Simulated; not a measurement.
Method: DFT PBE, scalar-relativistic, plane waves, PAW. Settings: cutoff 420 eV, Γ-centred meshes spaced at most about 0.3 Å⁻¹, and about 0.25 Å⁻¹ or finer for metals (2π included), Gaussian smearing. No spin polarisation.

Temperature and zero-point effects are left out.

Task: Order these relaxed structures of Zn3SnN2 by energy, lowest first, with the energy over the lowest of them.
A.

```
Zn Sn N
1.0
     3.87662    2.23817    3.35955
    -3.87662    2.23817    3.35955
     0.00000   -4.47634    3.35955
Zn Sn N
3 1 2
Cartesian
  -1.9383 -1.1191 3.3596
  1.9383 -1.1191 3.3596
  0.0000 2.2382 3.3596
  0.0000 0.0000 5.0393
  0.0000 0.0000 9.5253
  0.0000 0.0000 0.5534
```

B.

```
Zn Sn N
1.0
     5.70367    0.00000    0.00000
    -2.85184    4.93952    0.00000
     0.00000    0.00000    2.94476
Zn Sn N
3 1 2
Cartesian
  2.8518 0.0000 1.4724
  -1.4259 2.4698 1.4724
  1.4259 2.4698 1.4724
  0.0000 0.0000 0.0000
  0.0000 3.2930 0.0000
  2.8518 1.6465 0.0000
```

C.

```
Zn Sn N
1.0
    -2.29727    2.55373    4.30803
     2.29727   -2.55373    4.30803
     2.29727    2.55373   -4.30803
Zn Sn N
3 1 2
Direct
  0.50000 0.50000 0.00000
  0.22457 0.22457 0.00000
  0.77543 0.77543 0.00000
  0.00000 0.50000 0.50000
  0.50000 0.00000 0.50000
  0.00000 0.00000 0.00000
```

D.

```
Zn Sn N
1.0
     4.59423    0.00000    0.00000
    -2.29711    3.97872    0.00000
     0.00000    0.00000    7.61467
Zn Sn N
3 1 2
Direct
  0.33333 0.66667 0.50000
  0.66667 0.33333 0.50000
  0.00000 0.00000 0.50000
  0.00000 0.00000 0.00000
  0.00000 0.00000 0.74871
  0.00000 0.00000 0.25129
```

Result: A (0 meV/atom), B (125 meV/atom), D (590 meV/atom), C (744 meV/atom). Forms: A R-3m; B P6/mmm; D P6/mmm; C Immm. Counting N atoms around Sn and Zn (those within 1.25 times the shortest such distance or 1.15 times the sum of covalent radii; a plus sign parts nearer from farther groups; the shortest distance is added where it exceeds 1.18 times the sum of covalent radii; a slash parts the counts of unlike sites): A has Zn 2+4 from 3.6 Å, Sn 14+2 from 4.5 Å; B has Zn 4, Sn 6 from 3.3 Å; D has Zn 2/6 from 3.3 Å, Sn 2; C has Zn 1/2 from 2.3 Å, Sn 2. A holds N–N pairs as short as in free N₂ molecules (shortest 1.11 Å) (bonds between like non-metal atoms; other contacts aren't counted). All come from invented guesses. Even the lowest of the cells shown lies +0.42 eV/atom against the elements.

Cells relaxed within their symmetry can be saddle points. Some types were kept out of the candidates beforehand, so the set may lack a known form.
